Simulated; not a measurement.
**Zr3O: computed properties**

Theory: DFT PBE, scalar-relativistic, plane waves, PAW.

Settings: cutoff 420 eV, Γ-centred mesh 18×18×18 on the computed 4-atom cell, Gaussian smearing of 0.10 eV; no spin polarisation.

The structure is relaxed at this level of theory with its symmetry kept, and needn't be the ground state of this composition.

```yaml
crystal:
  lattice:
    - [-1.64295, 2.31380, 4.74967]
    - [1.64295, -2.31380, 4.74967]
    - [1.64295, 2.31380, -4.74967]
  atoms:
    - { symbol: Zr, position: [0.66251, 0.16251, 0.50000] }
    - { symbol: Zr, position: [0.33749, 0.83749, 0.50000] }
    - { symbol: Zr, position: [0.00000, 0.50000, 0.50000] }
    - { symbol: O, position: [0.50000, 0.50000, 0.00000] }
```

```json
{
  "Space group": "Immm (No. 71)",
  "Volume per atom": "18.06 Å³",
  "Formation energy from the elements' standard states (uncorrected)": "-1.327 eV/atom",
  "Kohn–Sham band gap": "none (metal)",
  "Density of states at the Fermi level": "3.1 states/eV per cell",
  "Orbital (Löwdin) character within 0.5 eV of the Fermi level": "Zr 4d 87 %, unprojected 5 %",
  "Bader charge by site (e)": "Zr (2 in the cell) 0.55, Zr (1 in the cell) 0.41, O (1 in the cell) -1.50"
}
```

The cell was found from a structure generator's guess, not taken from experiment. Löwdin shares on free-atom orbitals overweight diffuse shells.

Wall-clock times with 4 atoms in the input, where recorded: PBE cell relaxation, 2.8 min; PBE single point, 4.2 min. They ran on one thread of Arm Neoverse V2. Launch command: `dft run input.yaml --threads 1 --pin off --max-ram 3072MiB --backend cpu --events-out ev --progress --plain --runs-dir out`. The times give a sense of scale, and aren't a controlled comparison. The hosts were shared, so the times are rough. The program was a development build.
